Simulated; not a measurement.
**Be3Se2S polymorphs, one row open**

All numbers below come from an electronic-structure code, DFT PBE, scalar-relativistic, plane waves, PAW. All cells share a 420 eV cutoff and Γ-centred k meshes spaced about 0.3 Å⁻¹ or finer (0.25 for metals, 2π included). No spin polarisation.

All energies are static (0 K, no zero-point motion). Rows are sorted by volume; energies count from the lowest form computed. Coordination counts S or Se atoms around Be (for each partner element, those within 1.25 times its shortest distance or 1.15 times the sum of covalent radii, where it is the nearest in units of that sum or under 1.3).

| row | form | source | atoms | coordination | V (Å³/atom) | gap on mesh (eV) | ΔE (meV/atom) |
| --- | --- | --- | --- | --- | --- | --- | --- |
| 1 | Imm2 | invented | 6 | Be 4 | 16.4 | 2.68 | 0 |
| 2 | I-4m2 | invented | 6 | Be 4 | 16.4 | 2.72 | 4 |
| 3 | Cmc2_1 | invented | 12 | Be 4 | 16.4 | 3.41 | 4 |
| 4 | P3m1 | invented | 6 | Be 4 | 16.4 | 2.61 | 8 |
| 5 | P6_3mc | invented | 12 | Be 4 | 16.4 | 3.24 | ? |

The cell of row 5:

```cif
data_structure
_symmetry_space_group_name_H-M 'P6_3mc'
_symmetry_Int_Tables_number 186
_cell_length_a 3.5831
_cell_length_b 3.5831
_cell_length_c 17.7018
_cell_angle_alpha 90.000
_cell_angle_beta 90.000
_cell_angle_gamma 120.000
_cell_volume 196.82
loop_
_atom_site_label
_atom_site_type_symbol
_atom_site_symmetry_multiplicity
_atom_site_Wyckoff_symbol
_atom_site_fract_x
_atom_site_fract_y
_atom_site_fract_z
_atom_site_occupancy
Be1 Be 2 b 0.66667 0.33333 0.61973 1
Be2 Be 2 b 0.33333 0.66667 0.79151 1
Be3 Be 2 b 0.66667 0.33333 0.96313 1
Se1 Se 2 b 0.33333 0.66667 0.66474 1
Se2 Se 2 b 0.66667 0.33333 0.83568 1
S1 S 2 b 0.33333 0.66667 0.00020 1
```

Question: How far above the lowest form does the open row lie?

Answer: 14 meV/atom, which puts it above row 4, the highest in the table. Counting S or Se atoms around Be, row 5 and the lowest form (row 1) both have Be 4.

An observed structure of this formula, if there is one, may be missing.

Kohn–Sham gaps at this level usually fall short of measured ones. Cells relaxed within their symmetry can be saddle points. Some structure types and database cells were kept out of the candidates from the start, so a known form may be missing.

Wall time of the runs, where recorded: PBE cell relaxation (10 runs, 6 to 12 atoms), 5.7 to 83 s each on one thread; PBE phonon run, 6.5 min on 3 threads. They ran on Intel Xeon 6975P-C (Granite Rapids). Launch command of the longest: `dft run input.yaml --threads 3 --pin off --max-ram 7680MiB --backend cpu --events-out ev --progress --plain --runs-dir out`. This isn't a like-for-like benchmark. The hosts were shared, so the times are rough. The program was a development build.
